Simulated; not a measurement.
Level of theory: DFT PBE, scalar-relativistic, plane waves, PAW. All cells share a 420 eV cutoff and Γ-centred k meshes spaced at most about 0.3 Å⁻¹ (2π included). No spin polarisation.

All energies are static (0 K, no zero-point motion).

Question: Which of these relaxed structures of Be3ZnSe4 is the lowest in energy?
A.

```xyz
8
Lattice="3.7465 0.0000 0.0000 0.0000 3.7465 0.0000 0.0000 0.0000 10.7155" Properties=species:S:1:pos:R:3 pbc="T T T"
Be    1.8733    1.8733    7.9021
Be    0.0000    0.0000    5.3578
Be    1.8733    1.8733    2.8134
Zn    0.0000    0.0000    0.0000
Se    0.0000    1.8733    9.1539
Se    1.8733    0.0000    6.6282
Se    1.8733    0.0000    1.5616
Se    0.0000    1.8733    4.0873
```

B.

```xyz
8
Lattice="3.7552 0.0000 0.0000 0.0000 3.7640 5.3379 0.0000 -3.7640 5.3379" Properties=species:S:1:pos:R:3 pbc="T T T"
Be    0.0000   -1.8766    6.6750
Be    0.0000    1.8766    6.6750
Be    1.8776    0.0000    9.3385
Zn    1.8776    0.0000    3.9863
Se    0.0000    0.0000    0.0006
Se    1.8776    1.7843    7.9388
Se    1.8776   -1.7843    7.9388
Se    0.0000    0.0000    5.4883
```

Answer: A. The other, B, lies 10 meV/atom higher. Forms: A P-4m2; B Amm2. Counting Se atoms around Be and Zn (those within 1.25 times the shortest such distance or 1.15 times the sum of covalent radii): A has Be 4, Zn 4; B has Be 4, Zn 4. Both come from invented guesses. The lowest form computed isn't among them: it has Be and Zn ordered on zinc blende sites, space group I-42m (No. 121), 18.8 Å³/atom and lies 6 meV/atom below the best shown.

Cells relaxed within their symmetry can be saddle points. Some types were kept out of the candidates beforehand, so the set may lack a known form.
